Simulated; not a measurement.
**Be started in the widest void in zincblende InAs, 65 atoms, charge +2**

Theory: DFT, PBEsol, PAW, plane waves.

Command:

```sh
dft run in.yaml --threads 8 --pin off --max-ram 118750MiB --runs-dir r --events-out ev --progress --plain --backend cuda --devices 0,
```

The input less its lattice and atoms:

```yaml
crystal:
  symmetry: { detect: false }
kpoints:
  mp_grid: { grid: [1, 1, 1], shift: [0.25, 0.25, 0.25] }
hamiltonian:
  xc: pbesol
total_charge: 2
scf:
  occupations: { method: fermi_dirac, width: 0.01 }
relax:
  f_tol: 0.03
  max_steps: 80
  escape_saddle: false
  adjacent_minimum: "off"
output:
  forces: true
  eigenvalues: true
  populations: true
  charged_corrections: { epsilon: 15.1 }
```

Start:

```
In As Be
1.0
    12.17468    0.00000    0.00000
     0.00000   12.17468    0.00000
     0.00000    0.00000   12.17468
In As Be
32 32 1
Direct
  0.00143 0.99913 0.99988
  0.00182 0.99985 0.49904
  0.99927 0.50425 0.00108
  0.99786 0.49969 0.49920
  0.49992 0.00122 0.00234
  0.49867 0.00065 0.49936
  0.49867 0.50071 0.00001
  0.50076 0.49983 0.50076
  0.24861 0.25070 0.99878
  0.25116 0.25067 0.50054
  0.25276 0.75228 0.00101
  0.25002 0.75125 0.50012
  0.74791 0.25159 0.00047
  0.74903 0.25321 0.50246
  0.74902 0.74846 0.00164
  0.74390 0.74769 0.50130
  0.25241 0.00235 0.24790
  0.25087 0.00026 0.75000
  0.25104 0.49908 0.24924
  0.25048 0.50276 0.74946
  0.75244 0.00033 0.25008
  0.75239 0.00003 0.74610
  0.74877 0.49741 0.24968
  0.74897 0.49816 0.74959
  0.99994 0.24903 0.24957
  0.00279 0.25181 0.74905
  0.00022 0.75082 0.24800
  0.00031 0.74869 0.75029
  0.49908 0.25248 0.25235
  0.49922 0.25206 0.74977
  0.50106 0.74763 0.24968
  0.49893 0.75001 0.75000
  0.12349 0.12640 0.12365
  0.12532 0.12506 0.62647
  0.12629 0.62748 0.12662
  0.12192 0.62505 0.62340
  0.62414 0.12454 0.12245
  0.62257 0.12489 0.62532
  0.62456 0.62483 0.12391
  0.62737 0.62513 0.62662
  0.37608 0.37641 0.12429
  0.37425 0.37733 0.62500
  0.37284 0.87846 0.12407
  0.37665 0.87493 0.62516
  0.87323 0.37523 0.12767
  0.87433 0.37500 0.62640
  0.87575 0.87621 0.12694
  0.87460 0.87237 0.62500
  0.37731 0.12815 0.37497
  0.37616 0.12800 0.87226
  0.37614 0.62474 0.37626
  0.37492 0.62436 0.87399
  0.87759 0.12488 0.37383
  0.87466 0.12695 0.87604
  0.87845 0.62262 0.37749
  0.87312 0.62435 0.87718
  0.12218 0.37415 0.37663
  0.12387 0.37438 0.87706
  0.12487 0.87401 0.37570
  0.12240 0.87600 0.87342
  0.62585 0.37534 0.37306
  0.62196 0.37476 0.87486
  0.62290 0.87683 0.37790
  0.62565 0.87426 0.87223
  0.50244 0.50173 0.75082
```

Steps:

| step | energy less the first (eV) | largest force component (eV/Å) |
| --- | --- | --- |
| start | 0.000 | 1.039 |
| 1 | -0.673 | 0.717 |
| 2 | -0.934 | 0.086 |
| 3 | -0.941 | 0.031 |
| 4 | -0.943 | 0.024 |
| 5 | -0.945 | 0.019 |
| 6 | -0.947 | 0.023 |
| 7 | -0.954 | 0.062 |
| 8 | -0.959 | 0.075 |
| 9 | -0.961 | 0.051 |
| 10 | -0.962 | 0.025 |
| 11 | -0.962 | 0.025 |

A structure on the way, about -0.67 eV from the start:

```
In As Be
1.0
    12.17468    0.00000    0.00000
     0.00000   12.17468    0.00000
     0.00000    0.00000   12.17468
In As Be
32 32 1
Direct
  0.99919 0.00054 0.00055
  0.99952 0.99929 0.49749
  0.00036 0.50079 0.00039
  0.99760 0.50139 0.49820
  0.50201 0.00084 0.99832
  0.50038 0.99971 0.50005
  0.49906 0.50089 0.01301
  0.50033 0.50112 0.48712
  0.24842 0.24916 0.99989
  0.24628 0.24797 0.49780
  0.24685 0.75480 0.00270
  0.24786 0.75163 0.49866
  0.75400 0.24771 0.00237
  0.75194 0.24716 0.49881
  0.75085 0.75364 0.00044
  0.75140 0.75133 0.49851
  0.24693 0.00014 0.25029
  0.25017 0.99993 0.75102
  0.24953 0.49964 0.25134
  0.23475 0.50020 0.75039
  0.75210 0.00144 0.25119
  0.75101 0.00087 0.75062
  0.75111 0.50121 0.25105
  0.76428 0.49987 0.75147
  0.99905 0.24787 0.25029
  0.00042 0.24967 0.75189
  0.00000 0.75201 0.25100
  0.99903 0.74961 0.74974
  0.50097 0.24989 0.24954
  0.49892 0.23713 0.74953
  0.49949 0.75092 0.25116
  0.50136 0.76436 0.75163
  0.12550 0.12484 0.12499
  0.12502 0.12430 0.62540
  0.12636 0.62401 0.12469
  0.12370 0.62660 0.62222
  0.62414 0.12642 0.12713
  0.62776 0.12427 0.62206
  0.62770 0.62809 0.12745
  0.61849 0.61775 0.63237
  0.37102 0.37134 0.12641
  0.38133 0.38307 0.63166
  0.37937 0.87473 0.12635
  0.37123 0.87616 0.62274
  0.87625 0.37778 0.12345
  0.87751 0.37212 0.62275
  0.87439 0.87468 0.12451
  0.87456 0.87514 0.62458
  0.37485 0.12446 0.37497
  0.37198 0.12220 0.87914
  0.37121 0.62760 0.37366
  0.38078 0.61826 0.86692
  0.87289 0.12643 0.37813
  0.87474 0.12531 0.87279
  0.86990 0.62729 0.37337
  0.87634 0.62805 0.87703
  0.12544 0.37686 0.37388
  0.12391 0.37645 0.87648
  0.12687 0.87707 0.37274
  0.12601 0.87360 0.87409
  0.62721 0.37300 0.37546
  0.61676 0.38258 0.86738
  0.62512 0.87445 0.37287
  0.62794 0.87902 0.87925
  0.50217 0.50226 0.75200
```

End:

```xyz
65
Lattice="12.1747 0.0000 0.0000 0.0000 12.1747 0.0000 0.0000 0.0000 12.1747" Properties=species:S:1:pos:R:3 pbc="T T T"
In   12.1674   12.1735   12.1739
In   12.1538   12.1595    6.0692
In    0.0215    6.0921   12.1705
In    0.0067    6.0806    6.0727
In    6.0869    0.0270   12.1705
In    6.0745    0.0126    6.0737
In    6.0724    6.0772    0.1693
In    6.0434    6.0502    6.0338
In    3.0210    3.0273   12.1537
In    3.0089    3.0144    6.0522
In    3.0578    9.1647    0.0293
In    3.0209    9.1149    6.0657
In    9.1594    3.0626    0.0297
In    9.1097    3.0267    6.0653
In    9.1347    9.1399    0.0040
In    9.1572    9.1625    6.1036
In    3.0215   12.1601    3.0255
In    3.0250    0.0141    9.1196
In    3.0257    6.0810    3.0524
In    2.9873    6.0500    9.0897
In    9.1262   12.1745    3.0383
In    9.1225    0.0272    9.1336
In    9.1226    6.0942    3.0668
In    9.3009    6.0799    9.1180
In   12.1534    3.0292    3.0254
In    0.0062    3.0330    9.1189
In   12.1663    9.1334    3.0382
In    0.0208    9.1315    9.1323
In    6.0728    3.0336    3.0523
In    6.0432    2.9945    9.0900
In    6.0873    9.1310    3.0668
In    6.0714    9.3073    9.1171
As    1.5105    1.5171    1.5112
As    1.4990    1.5066    7.5919
As    1.5370    7.6076    1.5127
As    1.5091    7.6086    7.5943
As    7.5996    1.5445    1.5134
As    7.6020    1.5164    7.5941
As    7.6315    7.6391    1.5488
As    7.5182    7.5247    7.7025
As    4.5136    4.5216    1.5439
As    4.5420    4.5486    7.5883
As    4.6016   10.6585    1.5235
As    4.5127   10.6802    7.5602
As   10.6513    4.6087    1.5233
As   10.6726    4.5208    7.5598
As   10.6477   10.6548    1.5199
As   10.6498   10.6579    7.6476
As    4.5484    1.5042    4.5448
As    4.5479    1.5142   10.6480
As    4.5481    7.6084    4.5539
As    4.6528    7.5269   10.5651
As   10.6404    1.5160    4.5564
As   10.6423    1.5432   10.6457
As   10.6405    7.6067    4.5831
As   10.6806    7.6385   10.6784
As    1.4987    4.5543    4.5450
As    1.5087    4.5548   10.6468
As    1.5098   10.6463    4.5554
As    1.5374   10.6482   10.6469
As    7.6013    4.5545    4.5549
As    7.5219    4.6588   10.5651
As    7.6012   10.6480    4.5833
As    7.6313   10.6850   10.6791
Be    6.4407    6.4448    9.4771
```

Self-consistency was reached.

Time: 21 s of wall time on one NVIDIA GB300 with 8 processor threads, on a host shared with other runs; peak host memory 2.4 GiB.

(1) How much energy did the relaxation gain, and which atom moved most?

The one k point has no symmetry partners, which can distort the end along one axis.

## Answers

(1) 0.96 eV in 11 steps, from a start with small random displacements (neighbours that lie too close to an added atom are first pushed off); atom 65 (Be) moved 0.58 Å, the median atom 0.05 Å (drift of the whole cell removed).
